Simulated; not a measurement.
## NaF (honeycomb monolayer): the band gap by level of theory

All numbers come from an electronic-structure code. Spin-unpolarised throughout. Whether this structure exists isn't addressed.

Structure: NaF as a honeycomb monolayer, at its r2SCAN minimum. The sheet's in-plane cell has a = 3.686 Å, b = 3.686 Å (γ = 120.0°), and its outermost atoms lie 0.00 Å apart along the normal. Around Na lie 3 F at 2.13 Å; around F lie 3 Na at 2.13 Å.

```xyz
2
Lattice="3.6864 0.0000 0.0000 -1.8432 3.1925 0.0000 0.0000 0.0000 24.6000" Properties=species:S:1:pos:R:3 pbc="T T F"
Na    0.0000    2.1284    8.2000
F     1.8432    1.0642    8.2000
```
Two periodic directions, a and b.

Relaxed lattice by functional, symmetry kept:

| functional | k mesh | a (Å) | thickness (Å) |
| --- | --- | --- | --- |
| PBE | 12×12×1 | 3.734 | 0.00 |
| r2SCAN | 12×12×1 | 3.686 | 0.00 |
| PBEsol | 12×12×1 | 3.699 | 0.00 |
| LDA | 12×12×1 | 3.619 | 0.00 |
| HSE06 | 6×6×1 | 3.697 | 0.00 |

On this one geometry the levels give:

| level | k mesh | gap (eV) | kind | edges | least direct gap (eV) |
| --- | --- | --- | --- | --- | --- |
| LDA | 12×12×1 | 5.61 | indirect | K → Γ | 5.73 |
| PBE | 12×12×1 | 5.47 | indirect | K → Γ | 5.57 |
| r2SCAN | 12×12×1 | 6.36 | indirect | K → Γ | 6.45 |
| r2SCANh | 6×6×1 | 7.27 | indirect | K → Γ | 7.37 |
| HSE06 | 6×6×1 | 7.30 | indirect | K → Γ | 7.42 |
| PBE0 | 6×6×1 | 8.02 | indirect | K → Γ | 8.13 |

PBE: smearing of 0.02 eV; the others have fixed occupations.
Wave cutoffs: 420 eV, 500 eV (r2SCAN, r2SCANh). Set aside, since their points miss a band edge that the other levels read or their mesh is too coarse: LC-ωPBE.

The HSE06 gap is indirect, 7.30 eV (K to Γ), below the direct gap of 7.42 eV at Γ.

r2SCAN covers 49 % of the step from PBE to HSE06. All these functionals give a gap of the same kind, indirect.

The meshes of the hybrids are coarse, so their gaps aren't converged to the digits shown.

Time and hardware: 11 timed runs behind this (inputs of 2 atoms) needed 4.3 to 80 s of wall time each (median 21 s), on 2 threads of AMD EPYC 7R13 (Zen 3), plus one NVIDIA H100 GPU for 8 of the runs. Among them: LDA single point, 4.3 s on 2 threads; LDA relaxation, 14 s on one NVIDIA H100 GPU, with 2 threads; HSE06 single point, 27 s on one NVIDIA H100 GPU, with 2 threads; HSE06 relaxation, 80 s on one NVIDIA H100 GPU, with 2 threads. The times give a sense of scale, and aren't a controlled comparison. The hosts were shared, and the program was a development build.
